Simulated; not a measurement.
# Mg₂Si (antifluorite): gap against strain (uniaxial along x, other directions held)

Mg₂Si in the antifluorite structure, relaxed with r2SCAN in a plane-wave code, then strained (uniaxial along x, other directions held; changes of length per length, axes as in the cell below) with the atoms relaxed again within the symmetry that is left. The symmetry is Fm-3m (No. 225, cubic); conventional cell a = 6.338 Å, 21.22 Å³ an atom. Si has 8 Mg at 2.74 Å; Mg has 4 Si at 2.74 Å. Spin-unpolarised throughout; all numbers are computed.

```yaml
crystal:
  lattice:
    - [0.00000, 3.16896, 3.16896]
    - [3.16896, 0.00000, 3.16896]
    - [3.16896, 3.16896, 0.00000]
  atoms:
    - { symbol: Si, position: [0.00000, 0.00000, 0.00000] }
    - { symbol: Mg, position: [0.25000, 0.25000, 0.25000] }
    - { symbol: Mg, position: [0.75000, 0.75000, 0.75000] }
```

Gaps are the least over each mesh (r2SCAN 8×8×8, HSE06 6×6×6 when unstrained) and the special points, which keep their unstrained names; stress is the change from the unstrained cell, compression positive.

```
strain (%)  gap, r2SCAN (eV)  gap, HSE06 (eV)  edges, HSE06  stress along the strain, r2SCAN (GPa)  energy rise, r2SCAN (meV/atom)
       0.0             0.445            0.562         Γ → X                                   0.00                             0.0
     +1.79             0.410            0.527         Γ → X                                  -2.21                             2.6
      +3.0             0.386            0.503         Γ → X                                  -3.62                             7.3
     +5.06             0.345            0.462         Γ → X                                  -5.87                            20.3
```

Q: Estimate the row for a strain of +3.22 %.

A:
```
strain (%)  gap, r2SCAN (eV)  gap, HSE06 (eV)  edges, HSE06  stress along the strain, r2SCAN (GPa)  energy rise, r2SCAN (meV/atom)
     +3.22             0.382            0.499         Γ → X                                  -3.87                             8.4
```

The meshes of the hybrids are coarse, so their gaps aren't converged to the digits shown.

Wall times with 3 atoms in the input: r2SCAN single point (5 runs), 2.4 to 6.2 s each; HSE06 single point (5 runs), 32 to 91 s each. They ran on 2 to 4 threads of Intel Xeon Platinum 8375C (Ice Lake) or Intel Xeon at 2.5 GHz (Skylake/Cascade Lake), where recorded. Launch command of the longest: `dft run input.yaml --threads 4 --pin off --max-ram 4608MiB --backend cpu --events-out ev --progress --plain --runs-dir out`. The times give a sense of scale, and aren't a controlled comparison. Some hosts were shared, so the times are rough. The program was a development build.
